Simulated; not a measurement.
SrBr₂ (fluorite), relaxed with r2SCAN in a plane-wave code: space group Fm-3m (No. 225), cubic; conventional cell a = 7.405 Å, 33.84 Å³ an atom. Around Sr lie 8 Br at 3.21 Å; around Br lie 4 Sr at 3.21 Å. The primitive cell holds 3 atoms in 101.52 Å³. No magnetic order and no zero-point or thermal motion; the cell was built from a prototype and may be hypothetical.

Computed values: PBE gives a gap of 4.19 eV and PBE0 (25 % exact exchange) 6.01 eV; one over PBE's mean ε∞ is 0.303. HSE06+SOC (4×4×4) gives a least gap of 5.30 eV and a least direct gap of 5.59 eV. r2SCAN's ε∞ is 3.10. PBEsol's static dielectric constant, on its own cell and averaged over directions, is 8.4.

**What is the density?** The cell holds 1 Sr, 2 Br: M = 1×87.620 + 2×79.904 = 247.43 u in V = 101.52 Å³. ρ = 1.66054 × M/V = 1.66054 × 247.43/101.52 = 4.047 g/cm³, for the static r2SCAN lattice.

**Taking the gap as linear in the share of unscreened exchange, estimate the gap of the hybrid whose share is 1/ε∞.** The slope is (6.01 − 4.19)/0.25 = 7.28 eV per unit share, so E_g ≈ 4.19 + 7.28 × 0.303 = 6.40 eV. The run with that share gives 6.41 eV (4×4×4 mesh), +0.01 eV from the straight line.

**At what wavelength does absorption set in by HSE06+SOC, excitons left aside?** λ = 1239.84 eV nm/E: 234 nm for the least gap, where it needs phonons and is weak, and 222 nm for direct transitions. That lies in the ultraviolet, so by this gap the crystal is transparent to visible light.

**What refractive index and reflectivity at normal incidence follow, below the gap and above the phonons?** n = √3.10 = 1.761; R = ((n − 1)/(n + 1))² = (0.761/2.761)² = 7.6 % a face.

**As a gate dielectric 2 nm thick, what equivalent oxide thickness and capacitance would it have, with 3.9 for amorphous SiO₂?** EOT = t × 3.9/κ = 2 × 3.9/8.4 = 0.93 nm; C/A = ε₀κ/t = 8.854 × 8.4/2 = 37.2 fF/µm². This takes the ideal crystal's mean κ, without interface layers.

Only the levels marked +SOC include spin-orbit coupling.

The meshes of the hybrids are coarse, so their gaps aren't converged to the digits shown.

Time and hardware: 11 timed runs behind this needed 0.98 s to 1.8 min of wall time each (median 7.1 s), on 2 threads (processor not recorded). Among them: PBE band structure (3 atoms), 1.4 s; PBEsol relaxation (3 atoms), 2.9 s; PBE relaxation (3 atoms), 3.2 s; r2SCAN relaxation (3 atoms), 7.1 s; PBEsol phonon run, 24 s; PBE0 single point (3 atoms), 30 s. This isn't a like-for-like benchmark. The program was a development build.
